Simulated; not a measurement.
Computed with DFT PBE, scalar-relativistic, plane waves, PAW. Cutoff 420 eV, Γ-centred meshes of about 0.25 Å⁻¹ or finer for metals and 0.3 Å⁻¹ for insulators (2π included), Gaussian smearing. No spin polarisation.

Relaxed structures of HfBiO6, with energies over the first row. Coordination counts O atoms around Bi and Hf (those within 1.25 times the shortest such distance or 1.15 times the sum of covalent radii, 1.27 where that leaves under three; a plus sign parts nearer from farther groups).

```csv
#,form,sites,V (Å³/atom),coordination,ΔE (meV/atom)
1,Amm2,"Hf 2b; Bi 2a; O 2a, 2b, 4c, 4c",11.0,"Hf 9, Bi 3+6",0
2,P3m1,"Hf 1a; Bi 1a; O 1b, 1c, 1a, 1a, 1b, 1c",19.2,"Hf 6, Bi 6",38
```

A further structure, relaxed alike:

Space group Pm (No. 6). a = 4.221 Å, b = 3.340 Å, c = 8.613 Å, α = 90.00°, β = 95.20°, γ = 90.00°
```csv
atom,site,symmetry,x,y,z
Hf,1b,m,0.7211,0.5000,0.3386
Bi,1a,m,0.2733,0.0000,0.6227
O,1b,m,0.4708,0.5000,0.8456
O,1a,m,0.5183,0.0000,0.2034
O,1b,m,0.1520,0.5000,0.8441
O,1a,m,0.8732,0.0000,0.2032
O,1b,m,0.2393,0.5000,0.4371
O,1a,m,0.7520,0.0000,0.5053
```

Task: Place it among the others.

Result: It falls between rows 1 and 2, 26 meV/atom above row 1, with space group Pm (No. 6) and 15.1 Å³/atom. Counting O atoms around Bi and Hf, this cell has Hf 8, Bi 4+4 and row 1 has Hf 9, Bi 3+6. This cell and row 1 both hold O–O pairs. Hf is surrounded by 8 O at 2.17–2.27 Å; around Bi lie 4 O at 2.31–2.34 Å and 4 O at 2.62 Å; around O on its first site lie 1 O at 1.34 Å and 2 Bi at 2.62 Å; around O on its second site lie 1 O at 1.50 Å, 2 Hf at 2.17 Å and 2 O at 2.70–2.72 Å; 4 more sites not described.

For metals, differences of a few meV/atom aren't resolved. Weakly bound directions are ill-defined at this level, which has no dispersion term (Pm, P3m1), and this can change margins and order among such cells. Spin–orbit coupling, which can matter for Bi and Hf, is left out. In Amm2, Pm, P3m1 an odd number of electrons in the primitive cell allows no gap without spin; a larger cell or a magnetic state could open one. A magnetic state wasn't ruled out in cells without spin, among them P3m1. With atoms moved at random, row 1, row 2 and the further cell came back.

Wall time of the runs, where recorded: PBE cell relaxation (3 runs, 8 atoms), 32 s to 7.4 min each on one thread; PBE phonon run, 11 min on 3 threads. They ran on Intel Xeon 6975P-C (Granite Rapids). Launch command of the longest: `dft run input.yaml --threads 3 --pin off --max-ram 7680MiB --backend cpu --events-out ev --progress --plain --runs-dir out`. This isn't a like-for-like benchmark. The hosts were shared, so the times are rough. The program was a development build.
